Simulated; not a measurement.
Level of theory: DFT PBE, scalar-relativistic, plane waves, PAW. Settings: cutoff 420 eV, Γ-centred meshes spaced at most about 0.3 Å⁻¹, and about 0.25 Å⁻¹ or finer for metals (2π included), Gaussian smearing. No spin polarisation.

Energies over the elements count from the elements' standard structures at the same level, with no fitted energy shifts.

All energies are static (0 K, no zero-point motion). Larger cells and other orderings weren't all tried, so the list isn't exhaustive. These runs have no spin–orbit coupling, which can matter for Pt and Ta.

A search for TaGe4Pt gave 6 distinct relaxed structures. Coordination counts Ge atoms around Pt and Ta (those within 1.25 times the shortest such distance or 1.15 times the sum of covalent radii). Cells relaxed within their symmetry can be saddle points.

Task: What is the best candidate for TaGe4Pt?

Result: The one with space group Cm (No. 8), reached from: a cell proposed by chemical analogy. It has a = 9.529 Å, b = 3.135 Å, c = 8.098 Å, β = 118.5°, 17.7 Å³/atom, no gap on the mesh. Ta is surrounded by 8 Ge at 2.69–2.76 Å, 2 Ta at 3.13 Å and 1 Pt at 3.15 Å; Ge on its first site has 3 Ta at 2.69–2.70 Å, 2 Pt at 2.88 Å, 2 Ge at 2.93 Å and 7 Ge at 3.13–3.47 Å; Ge on its second site has 1 Ge at 2.51 Å, 2 Pt at 2.55 Å, 1 Ta at 2.74 Å, 2 Ge at 2.82 Å, 2 Ge at 3.13 Å and 4 Ge at 3.47–3.51 Å; around Pt lie 2 Ge at 2.55 Å, 6 Ge at 2.73–2.88 Å, 2 Pt at 3.13 Å and 1 Ta at 3.15 Å; 2 more sites not described. Its energy over the elements is −0.13 eV/atom. It lies below the elements, which doesn't yet make it stable against other compounds or structures. An observed structure of this formula, if there is one, may be missing.

```cif
data_structure
_symmetry_space_group_name_H-M 'Cm'
_symmetry_Int_Tables_number 8
_cell_length_a 9.5288
_cell_length_b 3.1347
_cell_length_c 8.0979
_cell_angle_alpha 90.000
_cell_angle_beta 118.484
_cell_angle_gamma 90.000
_cell_volume 212.61
loop_
_atom_site_label
_atom_site_type_symbol
_atom_site_symmetry_multiplicity
_atom_site_Wyckoff_symbol
_atom_site_fract_x
_atom_site_fract_y
_atom_site_fract_z
_atom_site_occupancy
Ta1 Ta 2 a 0.64552 0.50000 0.19277 1
Ge1 Ge 2 a 0.89137 0.50000 0.11723 1
Ge2 Ge 2 a 0.15266 0.00000 0.53455 1
Ge3 Ge 2 a 0.86739 0.00000 0.46981 1
Ge4 Ge 2 a 0.10251 0.50000 0.89131 1
Pt1 Pt 2 a 0.34055 0.50000 0.79432 1
```

Task: How much higher is the P4/mmm structure with 18.6 Å³/atom and coordination Ta 8, Pt 8 (reached from: CePrO4 type (P4/mmm))?

Result: 56 meV/atom. It has no gap on its mesh.

Task: How much higher is the P4/mmm structure with 16.7 Å³/atom and coordination Ta 10, Pt 10 (reached from: a cell proposed by chemical analogy)?

Result: 16 meV/atom. It has no gap on its mesh. It holds Ge–Ge pairs (shortest 2.60 Å).
